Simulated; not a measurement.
All numbers below come from an electronic-structure code, DFT PBE, scalar-relativistic, plane waves, PAW. All cells share a 420 eV cutoff and Γ-centred k meshes spaced at most about 0.3 Å⁻¹ (about 0.25 or finer for metals, 2π included). No spin polarisation.

Temperature and zero-point effects are left out.

Question: Order these relaxed structures of InSb2As3 by energy, lowest first, with the energy over the lowest of them.
A.

```
In Sb As
1.0
     4.13814    0.00000    0.00000
    -2.06907    3.58374    0.00000
     0.00000    0.00000   11.21950
In Sb As
1 2 3
Direct
  0.33333 0.66667 0.54602
  0.00000 0.00000 0.78262
  0.00000 0.00000 0.21710
  0.66667 0.33333 0.45532
  0.66667 0.33333 0.08954
  0.33333 0.66667 0.90940
```

B.

```
In Sb As
1.0
     4.83934    0.00000    0.00000
    -2.41967    4.19099    0.00000
     0.00000    0.00000    9.01346
In Sb As
1 2 3
Direct
  0.00000 0.00000 0.52338
  0.33333 0.66667 0.84134
  0.33333 0.66667 0.16344
  0.66667 0.33333 0.46001
  0.66667 0.33333 0.18510
  0.00000 0.00000 0.82672
```

C.

```
In Sb As
1.0
     3.95655    0.00000    0.00000
     0.00000    3.95655    0.00000
     0.00000    0.00000    9.93820
In Sb As
1 2 3
Direct
  0.00000 0.00000 0.56460
  0.50000 0.50000 0.72076
  0.00000 0.00000 0.23112
  0.50000 0.00000 0.01992
  0.00000 0.50000 0.01992
  0.50000 0.50000 0.44370
```

D.

```
In Sb As
1.0
     0.00000    6.02905    6.02905
     6.02905    0.00000    6.02905
     6.02905    6.02905    0.00000
In Sb As
2 4 6
Direct
  0.00000 0.00000 0.00000
  0.25000 0.25000 0.25000
  0.62500 0.62500 0.62500
  0.62500 0.62500 0.12500
  0.62500 0.12500 0.62500
  0.12500 0.62500 0.62500
  0.12500 0.12500 0.12500
  0.12500 0.12500 0.62500
  0.12500 0.62500 0.12500
  0.62500 0.12500 0.12500
  0.75000 0.75000 0.75000
  0.50000 0.50000 0.50000
```

Answer: B (0 meV/atom), A (32 meV/atom), C (195 meV/atom), D (856 meV/atom). Forms: B P3m1; A P3m1; C P4mm; D Fd-3m. Counting As atoms around In and Sb (those within 1.25 times the shortest such distance or 1.15 times the sum of covalent radii; a plus sign parts nearer from farther groups; a slash parts the counts of unlike sites): B has In 4, Sb 3; A has In 3, Sb 3; C has In 4, Sb 1/4+4; D has In 4, Sb 2. B holds Sb–Sb pairs (shortest 2.90 Å) and As–As pairs (shortest 2.48 Å) (bonds between like non-metal atoms; other contacts aren't counted). All come from invented guesses. The lowest form computed isn't among them: it has space group Cm (No. 8), 26.0 Å³/atom and lies 61 meV/atom below the best shown. Even the lowest of the cells shown lies +0.05 eV/atom against the elements.

No dispersion correction is applied, so the spacing and binding between layers, chains or molecules are poorly described (P3m1 at 27.7 Å³/atom, P4mm), and this can change margins and order among such cells. These runs have no spin–orbit coupling, which can matter for Sb. Cells relaxed within their symmetry can be saddle points. Some candidate types were left out of the draw beforehand, so a known form may be missing.
